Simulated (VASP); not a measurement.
Here is a VASP 6.6.1 calculation.

The input INCAR:

```
PREC = Accurate ; ENCUT = 520
EDIFF = 1E-7 ; ISMEAR = 0
SIGMA = 0.03 ; LREAL = False
LASPH = True ; NELM = 120
ALGO = Normal ; ISIF = 2
LWAVE = False ; LCHARG = False
LDIPOL = True ; IDIPOL = 3
DIPOL = 0.5 0.5 0.500 ; GGA = CA
IBRION = 2 ; NSW = 90
EDIFFG = -0.01 ; KPAR = 4
```

File KPOINTS:

```
regular mesh
0
Gamma
  9 9 1
```

The input POSCAR:

```
Li2O
1.0
    3.1717981800      0.0000000000      0.0000000000
   -1.5858990900      2.7468577900      0.0000000000
    0.0000000000      0.0000000000     25.6538813400
Li O
10 5
Direct
    1.0000000000      0.0000000000      0.2728631900
    0.3333330000      0.6666670000      0.3233380400
    0.6666670000      0.3333330000      0.3738128900
    1.0000000000      1.0000000000      0.4242877300
    0.3333330000      0.6666670000      0.4747625800
    0.6666670000      0.3333330000      0.5252374200
    1.0000000000      1.0000000000      0.5757122700
    0.3333330000      0.6666670000      0.6261871100
    0.6666670000      0.3333330000      0.6766619600
    1.0000000000      1.0000000000      0.7271368100
    0.6666670000      0.3333330000      0.2980987200
    0.3333330000      0.6666670000      0.3990484100
    0.0000000000      1.0000000000      0.4999981000
    0.6666670000      0.3333330000      0.6009477900
    0.3333330000      0.6666670000      0.7019012800
```

Potentials or basis: VASP PAW LDA potentials, release 64 (Li_sv, O).

Command:

```sh
$ cat potpaw_LDA.64/Li_sv/POTCAR potpaw_LDA.64/O/POTCAR > POTCAR
$ mpirun -np 4 vasp_std > vasp.out
```

(1) Predict the band gap on the k mesh.

(2) What does it give for the energy gained by relaxing?

Results:

(1) 3.12 eV, direct.

(2) 0.4 meV/atom.

Time and hardware: the LDA relaxation behind this (15 atoms in its input) took 9.4 min of wall time on 4 MPI ranks of Intel Xeon Platinum 8488C (Sapphire Rapids). The host was shared with other jobs.
